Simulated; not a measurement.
AgAlS2 as one 4-atom ordering (P3m1) on the wurtzite lattice was relaxed with 5 functionals in a PAW code, cell and atoms free, the symmetry of the start kept (meshes: PBE 12×12×4, r2SCAN 12×12×4, PBEsol 12×12×4, LDA 12×12×4, HSE06 6×6×2). The calculation is spin-unpolarised, and the structure need not be a phase that has been made.

The PBE result:
```cif
data_structure
_symmetry_space_group_name_H-M 'P 1'
_symmetry_Int_Tables_number 1
_cell_length_a 3.8639
_cell_length_b 3.8639
_cell_length_c 6.7751
_cell_angle_alpha 90.000
_cell_angle_beta 90.000
_cell_angle_gamma 120.000
_cell_volume 87.60
loop_
_atom_site_label
_atom_site_type_symbol
_atom_site_fract_x
_atom_site_fract_y
_atom_site_fract_z
_atom_site_occupancy
Ag1 Ag 0.33333 0.66667 0.00932 1
Al1 Al 0.66667 0.33333 0.52157 1
S1 S 0.33333 0.66667 0.38171 1
S2 S 0.66667 0.33333 0.83740 1
```

It is trigonal, P3m1 (No. 156); a = 3.864 Å, c = 6.775 Å in the conventional setting, 21.90 Å³ an atom. Around Ag lie 4 S at 2.52 Å; around Al lie 4 S at 2.14–2.42 Å; around S lie 3 Al at 2.42 Å and 1 Ag at 2.52 Å; around S lie 1 Al at 2.14 Å and 3 Ag at 2.52 Å.

(1) Order the functionals by the relaxed volume, smallest first.
A. LDA
B. HSE06
C. PBEsol
D. PBE
E. r2SCAN

(2) What lattice does PBEsol give?

(3) What lattice does HSE06 give?

(4) Held at the r2SCAN cell, what mean stress does PBE find, and does its sign point to its own minimum?

## Answers

(1) A (20.28 Å³/atom), C (20.89 Å³/atom), E (21.33 Å³/atom), B (21.56 Å³/atom), D (21.90 Å³/atom).

(2) a = 3.808 Å, c = 6.653 Å; the volume differs by -4.6 % from PBE's. Around Ag lie 4 S at 2.45–2.47 Å; around Al lie 4 S at 2.13–2.39 Å; around S lie 3 Al at 2.39 Å and 1 Ag at 2.45 Å (further sites aren't listed).

(3) a = 3.833 Å, c = 6.777 Å; the volume differs by -1.6 % from PBE's. Ag is surrounded by 4 S at 2.51–2.53 Å; Al is surrounded by 4 S at 2.12–2.40 Å; S is surrounded by 3 Al at 2.40 Å and 1 Ag at 2.53 Å (further sites aren't listed).

(4) Yes. PBE +1.57 GPa, and its relaxed volume is +2.6 % from r2SCAN's. Compression counts positive, so a positive stress asks for a larger cell.

Wall times with 4 atoms in the input: PBE band structure, 22 s; LDA relaxation, 45 s; PBEsol relaxation, 47 s; PBE relaxation, 88 s; r2SCAN relaxation, 2.6 min; HSE06 relaxation, 4.5 min. They ran on 2 threads of Arm Neoverse N1. Launch command: `dft run input.yaml --threads 2 --pin off --max-ram 2211MiB --backend cpu --events-out ev --progress --plain --runs-dir out`. This isn't a like-for-like benchmark. The hosts were shared with other jobs. The program was a development build.
